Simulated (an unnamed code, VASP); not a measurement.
Two plane-wave programs on ZrO2

File INCAR:

```
PREC = Accurate
ENCUT = 520
EDIFF = 1E-6
ISMEAR = 0
SIGMA = 0.1
LREAL = F
LASPH = T
NELM = 150
ALGO = Normal
ISIF = 2
LWAVE = F
LCHARG = F
ISPIN = 2
MAGMOM = 1 1 0 0 0 0
LORBIT = 11
LMAXMIX = 4
GGA = PE
NBANDS = 37
```

KPOINTS

```
Automatic mesh
0
Gamma
  4 4 2
```

Contents of POSCAR:

```
ZrO2
1.0
    4.0944658425      0.0000000000      0.0000000000
    0.0000000000      4.0944658425      0.0000000000
    0.0000000000      0.0000000000      8.1916928736
Zr O
2 4
Direct
    0.0000000000      0.0000000000      0.0000000000
    0.0000000000      0.0000000000      0.5000000000
    0.5000000000      0.0000000000      0.0000000000
    0.0000000000      0.5000000000      0.0000000000
    0.0000000000      0.0000000000      0.2691546829
    0.0000000000      0.0000000000      0.7308453171
```

Input for the unnamed code:

```yaml
crystal:
  lattice:
    - [4.0944658425, 0.0, 0.0]
    - [0.0, 4.0944658425, 0.0]
    - [0.0, 0.0, 8.1916928736]
  atoms:
    - { symbol: Zr, position: [0.0, 0.0, 0.0], spin: 1.0 }
    - { symbol: Zr, position: [0.0, 0.0, 0.5], spin: 1.0 }
    - { symbol: O, position: [0.5, 0.0, 0.0] }
    - { symbol: O, position: [0.0, 0.5, 0.0] }
    - { symbol: O, position: [0.0, 0.0, 0.2691546829] }
    - { symbol: O, position: [0.0, 0.0, 0.7308453171] }
basis:
  ecutwfc: 420
kpoints:
  mp_grid: { grid: [4, 4, 2] }
hamiltonian:
  xc: pbe
scf:
  occupations: { method: gaussian, width: 0.1 }
  lower_state_search: "off"
output:
  forces: true
  stress: true
  eigenvalues: true
  populations: true
magnetization:
  spin_polarized: true
```

Change from the starting cell: ordered vacancies on the anion sites of rhenium trioxide (P4/mmm, No. 123).

Alike in both runs: task single point; functional PBE; k mesh 4 × 4 × 2; occupations gaussian, width 0.1 eV; collinear spin.

|  | VASP | unnamed code |
| --- | --- | --- |
| version | VASP 6.6.1 | unnamed code |
| potentials or method | VASP PAW PBE potentials, release 64 (Zr_sv, O) | scalar-relativistic, plane waves, PAW |
| plane-wave cutoff (eV) | 520 | 420 |
| valence electrons in the cell | 48 | 48 |

|  | VASP | unnamed code | unnamed code less VASP |
| --- | --- | --- | --- |
| gap on the k mesh at the Fermi level (eV) | none | none | - |
| pressure (GPa) | 0.2 | -0.1 | -0.29 |
| largest component of the traceless stress (GPa) | 0.32 | 0.05 | -0.270 |
| rms of the force components (eV/Å) | 0.042 | 0.014 | -0.0285 |
| net moment per atom (μB) | 0.00 | 0.15 | +0.147 |
| size of the moment on the site where the two differ most (μB) | 0.00 | 0.42 | +0.423 |

The net moments differ so much that the two runs ended in different magnetic states, which moves the other rows too. Site moments also hang on the region over which each program counts them. Atom by atom the forces differ by 0.028 eV/Å (rms over components). A gap of «none» marks a metal or a gap that the smearing closes.

Caveats: the k mesh is coarse (spacing up to 0.38 Å⁻¹), so the values aren't converged.

Run times:

|  | unnamed code | VASP |
| --- | --- | --- |
| wall time | 17 s | not given |
| run on | 1 thread | 1 core |
| processor | Intel Xeon Platinum 8488C (Sapphire Rapids) | Intel Xeon Platinum 8259CL (Skylake/Cascade Lake) |
| launch command | `dft run input.yaml --threads 1 --pin off --max-ram 2048MiB --backend cpu --events-out ev --progress --plain --runs-dir out` | `mpirun -np 1 vasp_std > vasp.out` |

Each run was timed once on a shared host, so it is rough. A run may also have computed things that aren't shown. The unnamed code was a development build.
